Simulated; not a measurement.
Theory: DFT PBE, scalar-relativistic, plane waves, PAW. Several structures of SbPd from a search were relaxed, and the powder pattern of one of them was computed from 10° to 70° in 2θ (λ = 1.5406 Å).

Cu Kα1 powder pattern (kinematic, no thermal factors).
```tsv
2θ (°)	relative intensity
37.23	100
53.67	17
67.12	34
```

Task: Which structure gives it?
A.

```cif
data_structure
_symmetry_space_group_name_H-M 'Pm-3m'
_symmetry_Int_Tables_number 221
_cell_length_a 3.4130
_cell_length_b 3.4130
_cell_length_c 3.4130
_cell_angle_alpha 90.000
_cell_angle_beta 90.000
_cell_angle_gamma 90.000
_cell_volume 39.75
loop_
_atom_site_label
_atom_site_type_symbol
_atom_site_symmetry_multiplicity
_atom_site_Wyckoff_symbol
_atom_site_fract_x
_atom_site_fract_y
_atom_site_fract_z
_atom_site_occupancy
Sb1 Sb 1 b 0.50000 0.50000 0.50000 1
Pd1 Pd 1 a 0.00000 0.00000 0.00000 1
```

B.

```cif
data_structure
_symmetry_space_group_name_H-M 'P6_3/mmc'
_symmetry_Int_Tables_number 194
_cell_length_a 4.1418
_cell_length_b 4.1418
_cell_length_c 5.6888
_cell_angle_alpha 90.000
_cell_angle_beta 90.000
_cell_angle_gamma 120.000
_cell_volume 84.51
loop_
_atom_site_label
_atom_site_type_symbol
_atom_site_symmetry_multiplicity
_atom_site_Wyckoff_symbol
_atom_site_fract_x
_atom_site_fract_y
_atom_site_fract_z
_atom_site_occupancy
Sb1 Sb 2 d 0.33333 0.66667 0.75000 1
Pd1 Pd 2 a 0.00000 0.00000 0.00000 1
```

C.

```cif
data_structure
_symmetry_space_group_name_H-M 'P-62m'
_symmetry_Int_Tables_number 189
_cell_length_a 5.8795
_cell_length_b 5.8795
_cell_length_c 4.3895
_cell_angle_alpha 90.000
_cell_angle_beta 90.000
_cell_angle_gamma 120.000
_cell_volume 131.41
loop_
_atom_site_label
_atom_site_type_symbol
_atom_site_symmetry_multiplicity
_atom_site_Wyckoff_symbol
_atom_site_fract_x
_atom_site_fract_y
_atom_site_fract_z
_atom_site_occupancy
Sb1 Sb 2 d 0.33333 0.66667 0.50000 1
Sb2 Sb 1 a 0.00000 0.00000 0.00000 1
Pd1 Pd 3 f 0.46592 0.00000 0.00000 1
```

Result: A. Its strongest line, at 2θ = 37.23°, has d = λ/(2 sin θ) = 2.413 Å and is the (1 1 0) reflection of the conventional Pm-3m cell with a = 3.413 Å. The others have their strongest lines at 40.4° (P6_3/mmc); 40.9° (P-62m). In energy it lies 169 meV/atom above the lowest of those shown.

These are computed cells and needn't be stable.

Run times: 3 of the runs behind this (PBE cell relaxation; inputs of 2 to 6 atoms) needed 46 s to 4.9 min of wall time each, on one thread of Intel Xeon at 2.5 GHz (Skylake/Cascade Lake). Launch command: `dft run input.yaml --threads 1 --pin off --max-ram 2560MiB --backend cpu --events-out ev --progress --plain --runs-dir out`. The hosts were shared, and the program was a development build.
